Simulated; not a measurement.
**Energy ranking of BeZn4O structures**

Computed with DFT PBE, scalar-relativistic, plane waves, PAW. Settings: cutoff 420 eV, Γ-centred meshes spaced at most about 0.3 Å⁻¹, and about 0.25 Å⁻¹ or finer for metals (2π included), Gaussian smearing. Spin is collinear in cells that carry moments; the others ran without spin or lost their moments.

Energies over the elements count from the elements' standard structures at the same level (O₂ as a molecule), with no fitted energy shifts.

All energies are static (0 K, no zero-point motion). Only the structures computed here compete, so a lower one can exist. Another magnetic order may lie lower.

Invented guesses were relaxed alike, and ends that match in structure, energy and magnetic state were merged. ΔE counts from the first row. Coordination counts Be or Zn atoms around O (for each partner element, those within 1.25 times its shortest distance or 1.15 times the sum of covalent radii, where it is the nearest in units of that sum or under 1.3; the shortest distance is added where it is long for a bond). The ends were matched against large subsets of the Crystallography Open Database and the Materials Project, so a missing match doesn't prove that a structure is unreported.

```tsv
#	reached from	type and space group	atoms	Å³/atom	coordination	ΔE (meV/atom)	gap on mesh (eV)	moments	in databases
1	Mg4SiGe type (P4/mmm)	P4/mmm (No. 123)	6	13.7	O 8 from 2.4 Å	0	0.00	none	no match
2	random cell	P4/mmm (No. 123)	6	13.8	O 8 from 2.5 Å	223	0.00	none	no match
3	random cell	P6/mmm (No. 191)	6	14.1	O 6 from 2.4 Å	266	0.00	none	no match
4	TaTiB4 type (P6/mmm)	P6/mmm (No. 191)	6	13.7	O 2 from 2.4 Å	461	0.00	parallel, 0.5 μB	no match
5	ZrZnNi4 type (F-43m)	F-43m (No. 216)	6	14.1	O 12 from 2.9 Å	537	0.00	none	no match
```

The lowest: Space group P4/mmm (No. 123), tetragonal, a = 3.836 Å, c = 5.570 Å. Be has 8 Zn at 2.35 Å; around Zn lie 2 Be at 2.35 Å, 2 O at 2.39 Å and 6 Zn at 2.71–2.84 Å; O is surrounded by 8 Zn at 2.39 Å. Its energy over the elements is −0.08 eV/atom. Whether it is stable depends on the other phases of the system, which aren't compared here. An observed structure of this formula, if there is one, may be missing.

```
CELL_PARAMETERS angstrom
3.83551 0.00000 0.00000
0.00000 3.83551 0.00000
0.00000 0.00000 5.57021
ATOMIC_POSITIONS crystal
Be 0.50000 0.50000 0.50000
Zn 0.50000 0.00000 0.74493
Zn 0.00000 0.50000 0.25507
Zn 0.50000 0.00000 0.25507
Zn 0.00000 0.50000 0.74493
O 0.00000 0.00000 0.00000
```

The second: Space group P4/mmm (No. 123), tetragonal, a = 3.842 Å, c = 5.594 Å. Be has 8 Zn at 2.46 Å and 4 O at 2.72 Å; Zn has 2 Be at 2.46 Å, 2 O at 2.46 Å, 1 Zn at 2.52 Å, 4 Zn at 2.72 Å and 1 Zn at 3.08 Å; O is surrounded by 8 Zn at 2.46 Å and 4 Be at 2.72 Å. Counting Be or Zn atoms around O, the first has O 8 from 2.4 Å and the second has O 8 from 2.5 Å. Cells relaxed within their symmetry can be saddle points.

```cif
data_structure
_symmetry_space_group_name_H-M 'P4/mmm'
_symmetry_Int_Tables_number 123
_cell_length_a 3.8422
_cell_length_b 3.8422
_cell_length_c 5.5936
_cell_angle_alpha 90.000
_cell_angle_beta 90.000
_cell_angle_gamma 90.000
_cell_volume 82.57
loop_
_atom_site_label
_atom_site_type_symbol
_atom_site_symmetry_multiplicity
_atom_site_Wyckoff_symbol
_atom_site_fract_x
_atom_site_fract_y
_atom_site_fract_z
_atom_site_occupancy
Be1 Be 1 c 0.50000 0.50000 0.00000 1
Zn1 Zn 4 i 0.00000 0.50000 0.72484 1
O1 O 1 a 0.00000 0.00000 0.00000 1
```

Some types were kept out of the candidates beforehand, so the set may lack a known form.
